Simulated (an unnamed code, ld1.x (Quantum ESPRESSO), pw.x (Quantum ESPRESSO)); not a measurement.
## osmium (Os): does the TM potential hold in the solid?

ld1.x (Quantum ESPRESSO) 7.5 input, shortened:

```
&input
   title='Os', zed=76., rel=1, dft='PBESOL', iswitch=3,
   config='[Xe] 4f14 5d6 5f-2 6s2 6p0'
 /
 &inputp
   pseudotype=2, tm=.true., lloc=0,
   nlcc=.true.
 /
4
6P  2  1   0.00   0.00  3.90  3.90  0.0
5D  3  2   6.00   0.00  2.50  2.50  0.0
5F  4  3  -2.00   0.05  3.00  3.00  0.0
6S  1  0   2.00   0.00  1.90  1.90  0.0
 &test
   configts(1)='5d6 6s2 6p0'
 /
```

Atomic tests: cutoffs needed: 35 Ry and 60 Ry (the cutoffs (Ry, on a coarse ladder) from which the occupation-weighted sum of valence levels, in a spherical-Bessel basis at the reference potential, stays within 10 and 1 mRy of its value at 400 Ry); ghost test: no extra level below or beside the all-electron valence levels (p, d, f, s tested) (spherical-Bessel basis up to 400 Ry, 20 bohr box); largest excitation error: -620 meV (all-electron minus pseudo) for 5d4 6s0 6p0, out of 7 test configurations.

Crystal test: bcc Os in pw.x 7.5, no spin, 15³ k-points, Fermi–Dirac smearing 0.01 Ry, cutoffs 75/300 Ry. The reference is all-electron LAPW (unnamed code) with the same functional, mesh and smearing; V0 and B0 come from Birch–Murnaghan fits to the pressures at five volumes. Errors are pseudo minus all-electron; Δ is the rms difference of the E(V) curves that follow from these fits, minima aligned, over ±6 % about the mean V0. Mesh and smearing are coarse, so the numbers serve the comparison and aren't converged zero-temperature values; the lattice is a test structure that the element need not adopt.

All-electron: a0 = 3.063 Å (V0 = 14.37 Å³/atom), B0 = 379.8 GPa.

Q: How far does the potential miss the all-electron equation of state?

A: mean pressure error (GPa): +2.84; a0 (Å): 3.070; a0 error (%): +0.25; B0 error (%): -1.2; Δ (meV/atom): 8.8. The largest radius (3.90 bohr) exceeds half the bond length (2.51 bohr), so the spheres overlap, which is one possible source of error among others.

```
V (Å³/atom)  P all-electron (GPa)  P pseudo (GPa)
     13.631                 22.64           25.93
     13.989                 10.78           13.83
     14.348                  0.50            3.32
     14.707                 -8.41           -5.79
     15.065                -16.11          -13.70
```

Q: At the middle volume, how do free energy and pressure move when the wave cutoff is lowered (ecutrho kept at four times it)?

A:

```
cutoff (Ry)  shift of F (meV/atom)  shift of P (GPa)
         34                  +41.5             -1.90
         45                  +18.4             -0.16
         60                   +5.0             -0.30
```

The run at the middle volume (120 k-points, 8 iterations) took about 16 s on one core of a shared host (Neoverse-V2, 192 threads, 742 GiB, load 98).
